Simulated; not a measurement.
## Structure relaxation of TiAs3

These are results of DFT PBE, scalar-relativistic, plane waves, PAW, not measurements.

TiAs3 was placed on the ReO3 structure type (Pm-3m, No. 221), with Ti in place of Re, As in place of O, at a guessed volume.

Input of the last, converged step (default PAW datasets):

```yaml
crystal:
  lattice:
    - [4.8739535606, 0.0, 0.0]
    - [0.0, 4.8739535606, 0.0]
    - [0.0, 0.0, 4.8739535606]
  atoms:
    - { symbol: Ti, position: [0.0, 0.0, 0.0] }
    - { symbol: As, position: [0.5, 0.0, 0.0] }
    - { symbol: As, position: [0.0, 0.5, 0.0] }
    - { symbol: As, position: [0.0, 0.0, 0.5] }
basis:
  ecutwfc: 420
kpoints:
  mp_grid: { grid: [10, 10, 10] }
hamiltonian:
  xc: pbe
scf:
  occupations: { method: gaussian, width: 0.1 }
output:
  forces: true
  stress: true
  eigenvalues: true
relax:
  adjacent_minimum: "off"
  f_tol: 0.01
  max_steps: 80
  cell: { stress_tol: 0.05 }
```

Launched as:

```bash
dft run input.yaml --threads 1 --pin off --max-ram 2560MiB --backend cpu --events-out ev --progress --plain --runs-dir out
```

It took 11 s on 1 thread of AMD EPYC 9B45 (Zen 5), with other jobs on the host, peak memory 0.55 GiB.

End of the output:

```
SCF converged after 6 iterations
Free energy (F): -17067.520676 eV
Harris-Foulkes:  -17067.520676 eV  (|F-HF|=1.46e-11)
Internal energy: -17067.512919 eV  (E = F + TS)
E sigma→0 (E₀):  -17067.516797 eV
Entropy (-TS):   -0.007757 eV (-1.939 meV/atom)
Fermi energy:    6.126575 eV
--- Per-component energies (eV) ---
  E_band       = -1122.262683
  E_kinetic    = 578.895092
  E_local      = -8154.496450  (includes V_loc(G=0)·N_el)
  E_nonlocal   = -2005.771299
  E_hartree    = 4143.686434
  E_xc         = -333.013122
  E_vxc        = -356.625371  (∫ρ·V_xc dr)
  E_paw        = -6551.218193  (= ΣΔE_a)
  E_vpaw       = 528.362231  (= ΣTr[D̂ρ^β])
  E_aug_tail   = 0.000151  (compensation charges beyond the density's cutoff)
  E_ewald      = -4745.595533
  E_smearing   = -0.007757  (= −TS)
  E_closure    = 0.000000  (closes the sum)
  Σ components = -17067.520676   (vs F -17067.520676, Δ=0.00e0)
--- Forces (eV/Å), atoms counted from 1 ---
  atom   1  Ti     0.00000000     0.00000000     0.00000000
  atom   2  As     0.00000000     0.00000000     0.00000000
  atom   3  As     0.00000000     0.00000000     0.00000000
  atom   4  As     0.00000000     0.00000000     0.00000000
  max |Σ_I F_I| component: 1.97e-31 eV/Å
--- Stress (GPa, compression-positive) ---
       -0.001647       0.000000       0.000000
        0.000000      -0.001647       0.000000
        0.000000       0.000000      -0.001647
  P = ⅓ Tr σ = -0.0016 GPa (-0.016 kbar)
--- Relaxed structure (2 steps of the walk, 2 accepted, 1 SCFs on fresh bases) ---
  F+E_penalty+E_count = -17067.52067600 eV   max|allowed force component| = 5.536e-31 eV/Å   (the final SCF, on the basis selected at the relaxed cell)
  cell:  # Å, volume = 115.9131 Å³
    - [4.875781, 0.000000, 0.000000]
    - [0.000000, 4.875781, 0.000000]
    - [0.000000, 0.000000, 4.875781]
  atoms:
    - { symbol: Ti, position: [0.000000, 0.000000, 0.000000] }
    - { symbol: As, position: [0.5, 0.000000, 0.000000] }
    - { symbol: As, position: [0.000000, 0.5, 0.000000] }
    - { symbol: As, position: [0.000000, 0.000000, 0.5] }
```

Absolute energies hang on the potentials; compare differences alone.

The result has space group Pm-3m (No. 221). Ti is coordinated by 6 As at 2.44 Å; As has 2 Ti at 2.44 Å.

Against the elements it lies at 0.14 eV/atom. Formation energies are uncorrected and refer to the elements' standard structures at the same level.

For metals, differences of a few meV/atom aren't resolved.

Symmetry constrained the relaxation, so the result can be a saddle point.